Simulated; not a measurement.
Elastic constants of In$_{2}$PN: input and output

All numbers below come from DFT PBEsol, scalar-relativistic, plane waves, PAW.

Launched with:
```bash
dft run input.yaml --threads 2 --pin off --max-ram 6144MiB --backend cpu --events-out ev --progress --plain --runs-dir out
```

Input (bare energies are in eV):
```yaml
crystal:
  lattice:
    - [3.8157016685, 0.0, 0.0]
    - [-1.9078508342, 3.3044945782, 0.0]
    - [0.0, 0.0, 6.3843621297]
  atoms:
    - { symbol: In, position: [0.0, 0.0, 0.5385422326] }
    - { symbol: In, position: [0.6666666667, 0.3333333333, -0.0327889682] }
    - { symbol: P, position: [0.6666666667, 0.3333333333, 0.3670871873] }
    - { symbol: "N", position: [0.0, 0.0, 0.8771615485] }
basis:
  ecutwfc: 420
kpoints:
  mp_grid: { grid: [12, 12, 8] }
hamiltonian:
  xc: pbesol
scf:
  occupations: { method: fermi_dirac, width: 0.15 }
output:
  forces: true
  stress: true
  eigenvalues: true
elastic:
  mode: clamped_ion
  amplitude: 0.005
  stencil: two_point
```

From the output:
```
--- Elastic constants: 3 strain directions × 2 members + reference (group order 6) ---
  dense FFT box of the reference and of every strained cell: 27×27×45
  strains applied: 11, 33, 23; error gains: componentwise 1.00 (the most a stress slope's error grows in a printed constant), spectral 1.41 (1 for all six strains in a standard setting)
  C = ∂σ_k/∂η_j (tension-positive GPa; Voigt order 11 22 33 23 13 12):
       172.128     49.078     39.140    -14.194     -0.000      0.000
        49.078    172.128     39.140     14.194      0.000      0.000
        39.151     39.151    211.912     -0.000     -0.000      0.000
       -14.194     14.194     -0.000     46.998      0.000      0.000
        -0.000      0.000      0.000      0.000     46.998    -14.194
         0.000      0.000      0.000      0.000    -14.194     61.525
  reference stress σ⁰ (GPa):      0.002      0.002     -0.004      0.000     -0.000      0.000
  C* (energy form; C + prestress term) asymmetry max|C*_kj − C*_jk| = 5.972e-3 GPa — a small one proves nothing (zero by symmetry where the batch's group is 432, −43m or m−3m); a large one is finite-difference/SCF noise where every solve ...
  moduli (Voigt/Reuss/Hill, GPa): K = 90.10/89.70/89.90   G = 59.69/53.75/56.72   E = 140.59   ν = 0.239
  mechanically stable: yes (min eigenvalue of sym C = 38.32 GPa)
  strain η (Voigt 11):  stress-route row diagonal C_11 = 172.13 GPa, energy-path curvature d²(F+E_count+ΔE)/dδ²/Ω₀ = 172.08 GPa
         δ    σ_11 (GPa) F (eV) n_scf n_hpsi n_pw
    -5.000e-3      -0.8749      -12169.0446203      10  179829   1586
     5.000e-3       0.8464      -12169.0446437       7  151143   1605
  strain η (Voigt 33):  stress-route row diagonal C_33 = 211.91 GPa, energy-path curvature d²(F+E_count+ΔE)/dδ²/Ω₀ = 211.89 GPa
         δ    σ_33 (GPa) F (eV) n_scf n_hpsi n_pw
    -5.000e-3      -1.0908      -12169.0443695      10   73226   1585
     5.000e-3       1.0283      -12169.0444042       7   59285   1601
  strain η (Voigt 23):  stress-route row diagonal C_44 = 47.00 GPa, energy-path curvature d²(F+E_count+ΔE)/dδ²/Ω₀ = 47.01 GPa
         δ    σ_23 (GPa) F (eV) n_scf n_hpsi n_pw
    -5.000e-3      -0.2354      -12169.0454246       9  170241   1596
     5.000e-3       0.2346      -12169.0454257       7  144277   1596
```

It took 110 s on 2 threads of Intel(R) Xeon(R) Platinum 8488C (Sapphire Rapids), with other jobs on the host, peak memory 0.87 GiB.

The cell was built by swapping an element in a database structure (itself possibly hypothetical) and relaxing; it need not be the stable form of this composition. In a metal, frequencies and elastic constants depend on the k mesh and the smearing, soft modes and shear constants most. Spin polarisation was left out, and a magnetic state may lie lower. A semilocal functional can close a gap that the real compound has.

Clamped-ion constants are upper bounds: once the atoms relax, a strain can turn out softer or unstable.